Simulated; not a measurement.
## Cu(100) / 1 layer Ni(100) / Cu(100): resistance against film thickness

How does the resistance across the layers grow with the film in Cu(100) / 1 layer Ni(100) / Cu(100)?

Main program and level: unnamed code; plane-wave DFT, PBE, PAW files, collinear spin; ballistic transport by layer matching (Landauer), zero bias; PAW set soft_1, in the first sound run; inputs show where later runs differ.

## Step 1: Starting point

The cell holds 12 atoms: 11 Cu and 1 Ni. Its edges and angles: a = 2.556 Å, b = 2.556 Å, c = 21.557 Å, α = 90.0°, β = 90.0°, γ = 90.0°. It derives from Cu and Ni. Regions: lead, 11 atoms (11 Cu); films, 1 atom (1 Ni). The structure is stacked along c, and the current runs across the ab planes.

## Step 2: With 1 layer

The film is laid into the lead at the lead's in-plane lattice, and the cell closes on the lead's own image. The mesh across the current, 28×28, is finer than the density's, because channels open and close sharply across the zone. Energies from -1 to 1 eV in steps of 0.036 eV cover the slope of the Fermi function at 300 K, so the program can form a conductance.

Contents of input.yaml:

```yaml
crystal:
  lattice:
    - [2.5561627297, 0.0, 0.0]
    - [0.0, 2.5561627297, 0.0]
    - [0.0, 0.0, 21.5567243227]
  atoms:
    - { symbol: Cu, position: [0.0, 0.0, 0.0419238093] }
    - { symbol: Cu, position: [0.5, 0.5, 0.125771428] }
    - { symbol: Cu, position: [0.0, 0.0, 0.2096190466] }
    - { symbol: Cu, position: [0.5, 0.5, 0.2934666652] }
    - { symbol: Cu, position: [0.0, 0.0, 0.3773142839] }
    - { symbol: Ni, position: [0.5, 0.5, 0.4580761907], spin: 1.0 }
    - { symbol: Cu, position: [0.0, 0.0, 0.5388380975] }
    - { symbol: Cu, position: [0.5, 0.5, 0.6226857161] }
    - { symbol: Cu, position: [0.0, 0.0, 0.7065333348] }
    - { symbol: Cu, position: [0.5, 0.5, 0.7903809534] }
    - { symbol: Cu, position: [0.0, 0.0, 0.874228572] }
    - { symbol: Cu, position: [0.5, 0.5, 0.9580761907] }
magnetization:
  spin_polarized: true
kpoints:
  mp_grid: { grid: [15, 15, 2] }
hamiltonian:
  xc: pbe
  pseudopotentials: { kind: paw, paw: { folder: soft_1 } }
scf:
  occupations: { method: fermi_dirac, width: 0.1 }
output:
  transmission: { leads: [[0, 1]], kmesh: [28, 28], e_range: [-1.0, 1.0], de: 0.036 }
  write_potential: true
  write_density: true
  volumetric_format: npy
  elf: true
```

Run with:

```console
$ dft run input.yaml --threads 4 --pin off --max-ram 8192MiB --backend cpu --events-out ev --progress --plain --runs-dir out
```

Numbers of over 12 decimals in the logs are rounded to 6 here.

Output:

```text
Engine: dft, aarch64-unknown-linux-gnu
Pseudopotentials: kind: paw
Pseudopotential: Cu, paw, valence charge 19, recommended cutoff 420 eV (normal), soft_1/Cu.paw
Pseudopotential: Ni, paw, valence charge 18, recommended cutoff 420 eV (normal), soft_1/Ni.paw
Functional definition: PBE
  parameter kappa = 0.804
  parameter beta = 0.066725
  exchange = pbe_x(kappa = kappa, mu = beta*pi^2/3)
  correlation = pbe_c(beta = beta)
Crystal: 12 atoms, lattice volume = 140.851 Å³
Basis set: ecut = 420 eV, 2773 PW (Γ)
Bands: 137, of which v1, the nominal top of the filled ones, is band 114 counted from 1 (113 counted from 0)
Symmetry: 16 space group operations
Space group: P4/mmm (ITA 123), of the structure as read, at distance tolerance 5.2e-5 Å
Magnetic group: BNS 123.339 (UNI 999), of the structure as read, at distance tolerance 5.2e-5 Å
k-points: 72 of 450
Non-local potential: Cu, projectors of the file, l = 0: 3, l = 1: 2, l = 2: 3, l = 3: 1
Non-local potential: Ni, projectors of the file, l = 0: 3, l = 1: 2, l = 2: 3, l = 3: 1
PAW form: soft (Blöchl's): semilocal exchange-correlation on the pseudo side does not see the compensation charge
PAW one-centre angular grid: Cu, 590 points (default); XC on 64 Gauss nodes
PAW one-centre angular grid: Ni, 590 points (default); XC on 64 Gauss nodes
Initial density: superposition of atomic densities (chi_scale 0.1, normalization cell)
Starting moments: Σ|m| = 1 μB on 1 of 12 sites
Initial wavefunctions: pseudopotential atomic-orbital guess
Functional: x = pbe(κ = 0.804, μ = 0.219515), c = pbe(β = 0.066725)
SCF iter   1: F=—  HF=-78726.050716 eV  |F-HF|=—  |Δ(HF+E_count)|=         —  Δρ=1.54e-1 (↑1.43e-1 ↓1.54e-1)  dr2=1.04e2  dr2_m=1.65e0  M=0.080 μB ∫|m|=0.127 μB  β_m=0.30  ethr=3.10e-3  ⟨swp⟩=4.5  Hψ=58441  notcnv=0  defer=290
Mixer restart at iter 1: flushing history
preconditioner: auto → Kerker (q_TF=auto, 2.954 Å⁻¹)  [metal: Δε(μ)=0.007 eV  Ē_g=9.301 eV  σ=0.100 eV  W_gap=0.02  n_scr=64 (ndim 8)  ℏωp=35.8 eV  f_vac=0.000  D(μ)=6.48/eV (n_scr^D=62)]
spin=Collinear: Kerker preconditioning applied to the charge; magnetization (m = ρ↑ − ρ↓) channel mixes plain (no charge-response kernel on spin).
SCF iter   2: F=—  HF=-78719.046687 eV  |F-HF|=—  |Δ(HF+E_count)|=    7.00e0  Δρ=3.67e-2 (↑3.67e-2 ↓3.67e-2)  dr2=1.43e1  dr2_m=8.10e-1  M=0.088 μB ∫|m|=0.125 μB  β_m=0.34  ethr=3.10e-3  ⟨swp⟩=2.1  Hψ=40843  notcnv=0  defer=1656
SCF iter   3: F=—  HF=-78717.688020 eV  |F-HF|=—  |Δ(HF+E_count)|=    1.36e0  Δρ=4.13e-2 (↑3.01e-2 ↓4.13e-2)  dr2=1.74e1  dr2_m=3.88e-1  M=0.041 μB ∫|m|=0.070 μB  β_m=0.42  ethr=3.10e-3  ⟨swp⟩=2.0  Hψ=24096  notcnv=0  defer=1706
SCF iter   4: F=—  HF=-78716.619645 eV  |F-HF|=—  |Δ(HF+E_count)|=    1.07e0  Δρ=1.08e-2 (↑1.08e-2 ↓9.16e-3)  dr2=5.48e0  dr2_m=1.07e-2  M=0.010 μB ∫|m|=0.026 μB  β_m=0.43  ethr=3.10e-3  ⟨swp⟩=2.0  Hψ=24583  notcnv=0  defer=1722
SCF iter   5: F=—  HF=-78716.749356 eV  |F-HF|=—  |Δ(HF+E_count)|=   1.30e-1  Δρ=1.16e-2 (↑8.03e-3 ↓1.16e-2)  dr2=3.00e0  dr2_m=9.12e-3  M=0.010 μB ∫|m|=0.021 μB  β_m=0.41  ethr=2.41e-3  ⟨swp⟩=2.0  Hψ=24499  notcnv=0  defer=1729
SCF iter   6: F=—  HF=-78716.752170 eV  |F-HF|=—  |Δ(HF+E_count)|=   2.81e-3  Δρ=8.29e-3 (↑8.29e-3 ↓5.39e-3)  dr2=3.71e-1  dr2_m=6.01e-3  M=0.022 μB ∫|m|=0.028 μB  β_m=0.44  ethr=1.32e-3  ⟨swp⟩=2.0  Hψ=22208  notcnv=0  defer=1735
SCF iter   7: F=—  HF=-78716.739878 eV  |F-HF|=—  |Δ(HF+E_count)|=   1.23e-2  Δρ=6.11e-3 (↑6.11e-3 ↓4.08e-3)  dr2=1.47e-1  dr2_m=1.70e-3  M=0.016 μB ∫|m|=0.020 μB  β_m=0.61  ethr=1.64e-4  ⟨swp⟩=1.7  Hψ=23213  notcnv=0  defer=1733
SCF iter   8: F=—  HF=-78716.765358 eV  |F-HF|=—  |Δ(HF+E_count)|=   2.55e-2  Δρ=1.65e-3 (↑1.65e-3 ↓1.65e-3)  dr2=4.53e-2  dr2_m=6.38e-6  M=0.001 μB ∫|m|=0.004 μB  β_m=0.56  ethr=6.49e-5  ⟨swp⟩=2.0  Hψ=29821  notcnv=0  defer=1736
SCF iter   9: F=—  HF=-78716.764407 eV  |F-HF|=—  |Δ(HF+E_count)|=   9.51e-4  Δρ=1.39e-3 (↑1.39e-3 ↓1.38e-3)  dr2=3.28e-2  dr2_m=3.18e-6  M=0.000 μB ∫|m|=0.002 μB  β_m=0.45  ethr=2.00e-5  ⟨swp⟩=1.1  Hψ=22808  notcnv=0  defer=1736
[...]
SCF iter  15: F=—  HF=-78716.763357 eV  |F-HF|=—  |Δ(HF+E_count)|=   2.11e-6  Δρ=4.23e-5 (↑3.08e-5 ↓4.23e-5)  dr2=3.58e-5  dr2_m=3.00e-7  M=-0.000 μB ∫|m|=0.000 μB  β_m=0.36  ethr=6.85e-8  ⟨swp⟩=2.0  Hψ=21570  notcnv=0  defer=1736
SCF iter  16: F=—  HF=-78716.763363 eV  |F-HF|=—  |Δ(HF+E_count)|=   6.04e-6  Δρ=4.13e-5 (↑3.43e-5 ↓4.13e-5)  dr2=1.66e-5  dr2_m=7.20e-8  M=-0.000 μB ∫|m|=0.000 μB  β_m=0.34  ethr=1.58e-8  ⟨swp⟩=2.0  Hψ=28008  notcnv=0  defer=1736
SCF iter  17: F=—  HF=-78716.763363 eV  |F-HF|=—  |Δ(HF+E_count)|=   3.80e-7  Δρ=2.17e-5 (↑1.41e-5 ↓2.17e-5)  dr2=5.42e-6  dr2_m=9.51e-8  M=-0.000 μB ∫|m|=0.000 μB  β_m=0.55  ethr=7.30e-9  ⟨swp⟩=1.0  Hψ=19728  notcnv=0  defer=1736
SCF iter  18: F=—  HF=-78716.763363 eV  |F-HF|=—  |Δ(HF+E_count)|=   1.21e-8  Δρ=2.88e-5 (↑2.44e-5 ↓2.88e-5)  dr2=5.23e-6  dr2_m=2.95e-8  M=-0.000 μB ∫|m|=0.000 μB  β_m=0.45  ethr=2.39e-9  ⟨swp⟩=1.0  Hψ=19729  notcnv=0  defer=1736
SCF iter  19: F=—  HF=-78716.763363 eV  |F-HF|=—  |Δ(HF+E_count)|=   5.49e-7  Δρ=1.48e-5 (↑1.48e-5 ↓1.31e-5)  dr2=8.87e-7  dr2_m=5.55e-9  M=-0.000 μB ∫|m|=0.000 μB  β_m=0.36  ethr=2.31e-9  ⟨swp⟩=2.4  Hψ=26717  notcnv=0  defer=1736
SCF iter  20: F=—  HF=-78716.763362 eV  |F-HF|=—  |Δ(HF+E_count)|=   5.40e-8  Δρ=3.95e-6 (↑3.95e-6 ↓2.70e-6)  dr2=4.76e-8  dr2_m=1.96e-9  M=-0.000 μB ∫|m|=0.000 μB  β_m=0.38  ethr=3.91e-10  ⟨swp⟩=2.1  Hψ=25973  notcnv=0  defer=1736
SCF iter  21: F=—  HF=-78716.763363 eV  |F-HF|=—  |Δ(HF+E_count)|=   5.23e-8  Δρ=3.28e-6 (↑3.28e-6 ↓1.96e-6)  dr2=9.37e-8  dr2_m=1.07e-9  M=-0.000 μB ∫|m|=0.000 μB  β_m=0.38  ethr=2.10e-11  ⟨swp⟩=2.0  Hψ=34532  notcnv=0  defer=1736
SCF iter  22: F=—  HF=-78716.763363 eV  |F-HF|=—  |Δ(HF+E_count)|=   3.13e-8  Δρ=1.46e-6 (↑1.46e-6 ↓1.26e-6)  dr2=1.47e-8  dr2_m=9.21e-11  M=-0.000 μB ∫|m|=0.000 μB  β_m=0.44  ethr=2.10e-11  ⟨swp⟩=2.0  Hψ=34404  notcnv=0  defer=1736
SCF iter  23: F=—  HF=-78716.763363 eV  |F-HF|=—  |Δ(HF+E_count)|=   1.22e-8  Δρ=2.67e-6 (↑2.67e-6 ↓2.36e-6)  dr2=1.25e-7  dr2_m=5.45e-11  M=-0.000 μB ∫|m|=0.000 μB  β_m=0.50  ethr=6.46e-12  ⟨swp⟩=2.0  Hψ=29749  notcnv=0  defer=1736
SCF iter  24: F=-78716.763362 eV  HF=-78716.763363 eV  |F-HF|=7.94e-8  |Δ(HF+E_count)|=   1.12e-9  Δρ=2.73e-6 (↑2.73e-6 ↓2.47e-6)  dr2=8.20e-8  dr2_m=3.18e-11  M=-0.000 μB ∫|m|=0.000 μB  ethr=6.46e-12  ⟨swp⟩=7.0  Hψ=78357  notcnv=0
SCF 1 converged in 24 iterations: F = -78716.763362 eV  dr2 = 8.20e-8
  greatest PAW one-centre occupation: 1.001 electrons in one spin orbital (limit 2), on the Ni atom at site 5 (counted from 0), in its partial waves of l = 1
WARN: the starting moments were not kept: the SCF closed with an absolute magnetisation of 1.7e-5 μB, where they sum to 1 μB in size (1 site). That is at most 0.1 of that sum. Measured as dr2_m measures the in/out step, that magnetisation stands 5.4e-10 eV from none, at or under the dr2_threshold of 1.0e-7 eV: it is no larger than a step whose dr2_m would equal this threshold. The system may hold no moment; this SCF  [...]
transmission: 792 of 7920 steps passed
transmission: 1584 of 7920 steps passed
[...]
transmission: 7920 of 7920 steps passed
SCF converged after 24 iterations
Magnetization: -0.0000 μB (113.5000 up, 113.5000 down)
Absolute magnetization: 0.0000 μB (∫|ρ↑−ρ↓|, with the PAW one-centre terms)
Spin contamination: 0.0000 ħ² per cell (⟨S²⟩ above its minimum at these occupations)
Per-site moments (μB) at R_I (Å): [(1.548448870467426e-8, 1.054417), (1.9742584225973302e-8, 1.054417), (-5.236346766295479e-9, 1.054417), (1.4184182290054756e-7, 1.054417), (-3.9539434033560887e-7, 1.035197), (-1.3116254022995241e-5, 1.035197), (-3.953943403736092e-7, 1.035197), (1.418418230762785e-7, 1.054417), (-5.236346737115112e-9, 1.054417), (1.9742584181504844e-8, 1.054417), (1.548448839034311e-8, 1.054417), (1.1767895866262001e-8, 1.054417)]
Free energy (F): -78716.763362 eV
Harris-Foulkes:  -78716.763363 eV  (|F-HF|=7.94e-8)
Internal energy: -78716.601826 eV  (E = F + TS)
E sigma→0 (E₀):  -78716.682594 eV
Entropy (-TS):   -0.161536 eV (-13.461 meV/atom)
Fermi energy:    16.448193 eV
--- Per-component energies (eV) ---
  E_band       = -4328.846225
  E_kinetic    = 3219.491030
  E_local      = -52297.256058  (includes V_loc(G=0)·N_el)
  E_nonlocal   = 9668.078691
  E_hartree    = 22478.643686
  E_xc         = -872.049103
  E_vxc        = -1125.937230  (∫ρ·V_xc dr)
  E_paw        = -21619.620579  (= ΣΔE_a)
  E_vpaw       = -8750.524742  (= ΣTr[D̂ρ^β])
  E_aug_tail   = 0.011515  (compensation charges beyond the density's cutoff)
  E_ewald      = -39293.901009
  E_smearing   = -0.161536  (= −TS)
  E_closure    = 0.000000  (closes the sum)
  Σ components = -78716.763362   (vs F -78716.763362, Δ=0.00e0)
--- Band table (eV; the first three rows and the last of 144) ---
  k-point 0 ↑: bands = [... 110 lower, 14.8433, 14.9159, 14.9159, 15.3026, 15.9999, 15.9999, 16.2334, 16.4771, ... 19 higher]
  k-point 1 ↑: bands = [... 110 lower, 14.9275, 14.9275, 14.9604, 15.3436, 15.6428, 15.9999, 15.9999, 16.2334, ... 19 higher]
  k-point 2 ↑: bands = [... 110 lower, 14.8635, 14.9178, 14.9235, 15.3984, 15.8158, 16.0077, 16.2080, 16.7608, ... 19 higher]
  k-point 71 ↓: bands = [... 110 lower, 18.2509, 18.3723, 19.1940, 19.2187, 19.6946, 19.7182, 21.0539, 21.0623, ... 19 higher]
--- Transmission ---
  basis      : 61 plane waves across, 33 finite elements along
  points     : 120, standing for a mesh of 28 x 28
  filling    : by the input's occupations and mesh, since the crystals that have channels conduct as metals do. If one of these is a semiconductor, that mesh has misplaced its level
  energies   : 56 from -1.000000 to 0.980000 eV about the Fermi level, 0.036000 eV apart; the leads are filled to 0.000000 eV, and channels, transmission and decay are at 0.008000 eV
  crystal 0  : Cu1, at the sites [0, 1], period 1.8075 Å, over 19.88 Å; its Hamiltonian steps by up to 0.8 meV
    offset         : up to 0.0000 Å between an atom of the period and one for which it stands
    filled         : 26.9 meV over the level at which it is neutral
    channels       : 9.094388e-1 up, 9.094388e-1 down
    conductance    : 1.0835e15 S/m² at 300 K; may be off by some 0.0 % by where its bands' edges are placed, 3.4 % from the k-mesh, 0.2 % from the distance to neutral
    slowest decay  : 0.0566 /Å at (0.4643, 0.3571)
  junction   : crystal 0 to crystal 0, -0.70 to 19.05 Å
    transmission   : 7.665826e-1 up, 7.665888e-1 down
    conductance    : 9.0740e14 S/m² at 300 K (8.9638e14 on every other point, 9.0711e14 on every other energy)
    error estimate : 0.0 % from the energy spacing and 0.1 % from band edges of the leads and from resonances (wavevectors taken as independent; lower de), 2.9 % from the k-mesh, 0.1 % from the steps of its leads' Hamiltonians or their offsets (lay more layers), 1.3 % from the distance to neutral
    resistance     : 1.7910e-4 Ω µm² beyond half of each lead's own
```

Run time: 6.9 min. Hardware: 4 threads of Arm Neoverse V1, shared host; peak memory 2 GiB.

Numbers from this step:

* free energy: -78716.7634 eV
* energy at zero smearing: -78716.6826 eV
* Fermi energy: 16.45 eV
* cell area: 6.534 Å²
* step of the lead's potential: 0.8 meV
* ballistic conductance of the lead: 1.08e15 S/m²
* estimated errors of the lead's conductance: 0, 3.4, 0.2 % (band edges, k-mesh, distance from neutral)
* lead conductance per cell: 0.9137 G₀
* conductance of the junction: 9.07e14 S/m²
* junction conductance per cell: 0.7652 G₀
* estimated errors of the junction's conductance: 0, 0.1, 2.9, 0.1, 1.3 % (energy step, band edges, k-mesh, leads' steps, distance from neutral)
* area resistance that the stack adds (contact term taken off, spin by spin): 0.1791 fΩ m²

Per spin. Transmission, zone mean, T up = T down against energy, zero at the Fermi level:

energy (eV), transmission, zone mean, T up = T down and a bar from the least value:
```
   -1.000      0.520 ######
   -0.964      0.534 #######
   -0.928      0.525 ######
   -0.856      0.488 ####
   -0.784      0.478 ###
   -0.712      0.428 
   -0.676      0.450 #
   -0.640      0.469 ###
   -0.604      0.467 ###
   -0.532      0.430 
   -0.460      0.508 #####
   -0.388      0.512 ######
   -0.316      0.619 #############
   -0.244      0.685 #################
   -0.172      0.716 ###################
   -0.100      0.729 ####################
   -0.028      0.753 #####################
    0.008      0.767 ######################
    0.080      0.796 ########################
    0.152      0.817 ##########################
    0.224      0.832 ###########################
    0.296      0.831 ###########################
    0.368      0.845 ############################
    0.440      0.848 ############################
    0.512      0.858 ############################
    0.584      0.865 #############################
    0.656      0.870 #############################
    0.692      0.873 #############################
    0.764      0.875 ##############################
    0.836      0.880 ##############################
    0.872      0.882 ##############################
    0.908      0.869 #############################
    0.980      0.866 #############################
```

Per spin. Open channels, zone mean, lead up = lead down against energy, zero at the Fermi level:

| energy (eV) | open channels, zone mean, lead up = lead down |
| --- | --- |
| -1.000 | 0.772 |
| -0.964 | 0.782 |
| -0.892 | 0.812 |
| -0.856 | 0.823 |
| -0.784 | 0.838 |
| -0.748 | 0.812 |
| -0.676 | 0.833 |
| -0.640 | 0.833 |
| -0.568 | 0.853 |
| -0.532 | 0.864 |
| -0.460 | 0.884 |
| -0.424 | 0.884 |
| -0.352 | 0.884 |
| -0.316 | 0.879 |
| -0.244 | 0.889 |
| -0.208 | 0.889 |
| -0.136 | 0.909 |
| -0.100 | 0.909 |
| -0.028 | 0.909 |
| 0.008 | 0.909 |
| 0.080 | 0.930 |
| 0.116 | 0.930 |
| 0.188 | 0.945 |
| 0.224 | 0.940 |
| 0.296 | 0.920 |
| 0.332 | 0.930 |
| 0.404 | 0.950 |
| 0.440 | 0.940 |
| 0.512 | 0.930 |
| 0.548 | 0.940 |
| 0.620 | 0.950 |
| 0.656 | 0.960 |
| 0.728 | 0.960 |
| 0.764 | 0.960 |
| 0.836 | 0.960 |
| 0.872 | 0.960 |
| 0.944 | 0.945 |
| 0.980 | 0.966 |

Transmission over k1 and k2. At 0.0080 eV from the Fermi level, spin up.

Ten even steps from '_' (0.00) to '@' (1.00), each cell a mean:
```
______............__..::--@@@@@@--::..__............____
____::########******##@@@@@@@@@@@@@@##******########::__
____++@@@@@@@@@@@@@@@@@@@@@@@@@@@@@@@@@@@@@@@@@@@@@@++__
____++@@@@@@@@@@@@@@@@@@@@@@@@@@@@@@@@@@@@@@@@@@@@@@++__
____++@@@@@@@@@@@@@@@@@@@@@@@@@@@@@@@@@@@@@@@@@@@@@@++__
____==@@@@@@@@@@@@@@@@@@@@@@@@@@@@@@@@@@@@@@@@@@@@@@==__
..__--@@@@@@@@@@@@@@@@@@@@@@@@@@@@@@@@@@@@@@@@@@@@@@--__
::__++@@@@@@@@@@@@@@@@@@@@@@@@@@@@@@@@@@@@@@@@@@@@@@++__
____@@@@@@@@@@@@@@@@@@@@@@@@@@@@@@@@@@@@@@@@@@@@@@@@@@__
__**@@@@@@@@@@@@@@@@@@@@@@@@@@@@@@@@@@@@@@@@@@@@@@@@@@**
__@@@@@@@@@@@@@@@@@@@@@@@@@@@@@@@@@@@@@@@@@@@@@@@@@@@@@@
__%%@@@@@@@@@@@@@@@@@@@@@@@@@@@@@@@@@@@@@@@@@@@@@@@@@@%%
__..@@@@@@@@@@@@@@@@@@@@@@@@@@@@@@@@@@@@@@@@@@@@@@@@@@..
::__**@@@@@@@@@@@@@@@@@@@@@@@@@@@@@@@@@@@@@@@@@@@@@@**__
..__--@@@@@@@@@@@@@@@@@@@@@@@@@@@@@@@@@@@@@@@@@@@@@@--__
____==@@@@@@@@@@@@@@@@@@@@@@@@@@@@@@@@@@@@@@@@@@@@@@==__
____==@@@@@@@@@@@@@@@@@@@@@@@@@@@@@@@@@@@@@@@@@@@@@@==__
____++@@@@@@@@@@@@@@@@@@@@@@@@@@@@@@@@@@@@@@@@@@@@@@++__
____**@@@@@@@@@@@@@@@@@@@@@@@@@@@@@@@@@@@@@@@@@@@@@@**__
____--%%%%%%%%######%%@@@@@@@@@@@@@@%%######%%%%%%%%--__
______::::::::::....::==++@@@@@@++==::....::::::::::____
__________________..::____::::::____::..________________
```
Columns: k1 (b1) from -0.5 to 0.464; rows upwards: k2 (b2) from -0.5 to 0.464.

(Continued in part 2 of 3.)

[Logs are printed without paths, hosts, clocks, repeated set-up lines and the standing remarks that a program may print on its own settings, such as how far it seeks lower states.]

[Hosts, paths, dates, database ids (printed as entryN), source tags and the programs' standing remarks are cut or masked in the printed files.]
